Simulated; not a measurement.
## Polymorphs of ZrC

The calculation used DFT PBE, scalar-relativistic, plane waves, PAW. All cells share a 420 eV cutoff and Γ-centred k meshes spaced at most about 0.3 Å⁻¹ (about 0.25 or finer for metals, 2π included). No spin polarisation.

The zero of energy is the elements' standard structures at the same level; no fitted shifts are applied.

All energies are static (0 K, no zero-point motion). Only the structures computed here compete, so a lower one can exist. Kohn–Sham gaps at this level usually fall short of measured ones. The reference form of C is held partly by dispersion forces, which this level lacks.

Invented guesses and database cells were relaxed alike, and ends that match in structure were merged. ΔE counts from the first row. Coordination counts C atoms around Zr (those within 1.25 times the shortest such distance or 1.15 times the sum of covalent radii, 1.27 where that leaves under three; a slash parts the counts of unlike sites). The ends were matched against large subsets of the Crystallography Open Database and the Materials Project, so a missing match doesn't prove that a structure is unreported.

```tsv
#	reached from	type and space group	atoms	Å³/atom	coordination	ΔE (meV/atom)	gap on mesh (eV)	in databases	checks
1	a measured cell (COD)	rock salt, Fm-3m (No. 225)	2	13.0	Zr 6	0	0.00	COD	no imaginary mode at Γ (other wave vectors untested)
2	a Materials Project cell	anti-nickel arsenide, P6_3/mmc (No. 194)	4	13.0	Zr 6	168	0.00	Materials Project	-
3	ZrCl type (P-3m1), changed on relaxing	P6_3/mmc (No. 194)	4	15.4	Zr 5	264	0.00	no match	-
4	6-connected net, two elements alternating	P6_3/mmc (No. 194)	8	13.5	Zr 6	292	0.00	no match	-
5	close-packed metal layers stacked A, repeated with a shift to B, changed on relaxing	zinc blende, F-43m (No. 216)	2	16.5	Zr 4	618	0.49	no match	-
6	WC type (P-6m2)	tungsten carbide, P-6m2 (No. 187)	2	13.6	Zr 6	725	0.00	no match	-
7	ordered vacancies on the cation sites of antifluorite	P4_2/mmc (No. 131)	4	16.7	Zr 4	1024	0.00	no match	-
8	random cell	tetragonally distorted caesium chloride, P4/mmm (No. 123)	2	12.5	Zr 8	1230	0.00	no match	-
9	random cell	caesium chloride, Pm-3m (No. 221)	2	12.5	Zr 8	1232	0.00	no match	-
10	random cell	P4/mmm (No. 123)	2	20.8	Zr 4	1285	0.00	no match	-
11	random cell	Fd-3m (No. 227)	12	18.7	Zr 2/4	1573	0.00	no match	-
12	random cell	P6/mmm (No. 191)	2	18.2	Zr 2	2843	0.00	no match	-
```

The lowest: Space group Fm-3m (No. 225), cubic, a = 4.709 Å. Zr is surrounded by 6 C at 2.35 Å; C is surrounded by 6 Zr at 2.35 Å. Its energy over the elements is −0.86 eV/atom. It is a structure that the Crystallography Open Database (COD) lists.

```yaml
crystal:
  lattice:
    - [0.00000, 2.35432, 2.35432]
    - [2.35432, 0.00000, 2.35432]
    - [2.35432, 2.35432, 0.00000]
  atoms:
    - { symbol: Zr, position: [0.50000, 0.50000, 0.50000] }
    - { symbol: C, position: [0.00000, 0.00000, 0.00000] }
```

The second: Space group P6_3/mmc (No. 194), hexagonal, a = 3.376 Å, c = 5.282 Å. Zr has 6 C at 2.35 Å; around C lie 6 Zr at 2.35 Å and 2 C at 2.64 Å. Counting C atoms around Zr, the first and the second both have Zr 6. Shaken at random and relaxed again, row 1 came back. Shaken at random and relaxed again, row 5 came back. Cells without such a test can be saddle points. Some types were kept out of the candidates beforehand, so the set may lack a known form.
